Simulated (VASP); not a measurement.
A run of VASP 6.6.1:

INCAR

```
SYSTEM = BaO
ALGO     = Fast           ! electronic algorithm
DIPOL    = 0.5 0.5 0.500
EDIFF    = 1E-7           ! SCF threshold, eV
EDIFFG   = -0.01          ! ionic threshold
ENCUT    = 520            ! plane-wave cutoff, eV
GGA      = PE             ! functional
IBRION   = 2              ! ionic algorithm
IDIPOL   = 3            
ISIF     = 2              ! what is computed and relaxed
ISMEAR   = 0              ! smearing method
IVDW     = 12             ! dispersion correction
KPAR     = 4            
LASPH    = .True.         ! aspherical terms in the spheres
LCHARG   = .False.        ! write CHGCAR
LDIPOL   = .True.       
LREAL    = .False.        ! projectors in reciprocal space
LWAVE    = .False.        ! write WAVECAR
NELM     = 120            ! most SCF steps
NSW      = 90             ! ionic steps
PREC     = Accurate       ! precision mode
SIGMA    = 0.03           ! smearing width, eV
```

File KPOINTS:

```
k-points
0
Gamma
  7 5 1
  0 0 0
```

File POSCAR:

```
BaO
1.0
    3.9379907700      0.0000000000      0.0000000000
    0.0000000000      5.5691600000      0.0000000000
    0.0000000000      0.0000000000     27.7829647700
Ba O
8 8
Direct
    0.0000000000      0.0000000000      0.2519529500
    0.5000000000      0.5000000000      0.3228230200
    1.0000000000      1.0000000000      0.3936930800
    0.5000000000      0.5000000000      0.4645631500
    1.0000000000      1.0000000000      0.5354368500
    0.5000000000      0.5000000000      0.6063069200
    1.0000000000      0.0000000000      0.6771769800
    0.5000000000      0.5000000000      0.7480470500
    0.0000000000      0.5000000000      0.2519529500
    0.5000000000      0.0000000000      0.3228230200
    0.0000000000      0.5000000000      0.3936930800
    0.5000000000      0.0000000000      0.4645631500
    0.0000000000      0.5000000000      0.5354368500
    0.5000000000      0.0000000000      0.6063069200
    0.0000000000      0.5000000000      0.6771769800
    0.5000000000      0.0000000000      0.7480470500
```

Potentials or basis: VASP PAW PBE potentials, release 64 (Ba_sv, O).

Launch:

```bash
$ cat potpaw_PBE.64/Ba_sv/POTCAR potpaw_PBE.64/O/POTCAR > POTCAR
$ mpirun -np 4 vasp_std > vasp.out
```

Hardware: 4 MPI ranks on AMD EPYC 9R45 (Zen 5), on a shared host.

Task: Estimate the wall time of this run.

Result: It took 37 min on 4 MPI ranks on AMD EPYC 9R45 (Zen 5) (shared host), peak memory 0.9 GiB a rank. Counts: scf iterations 258, k points 12, ion steps 14.
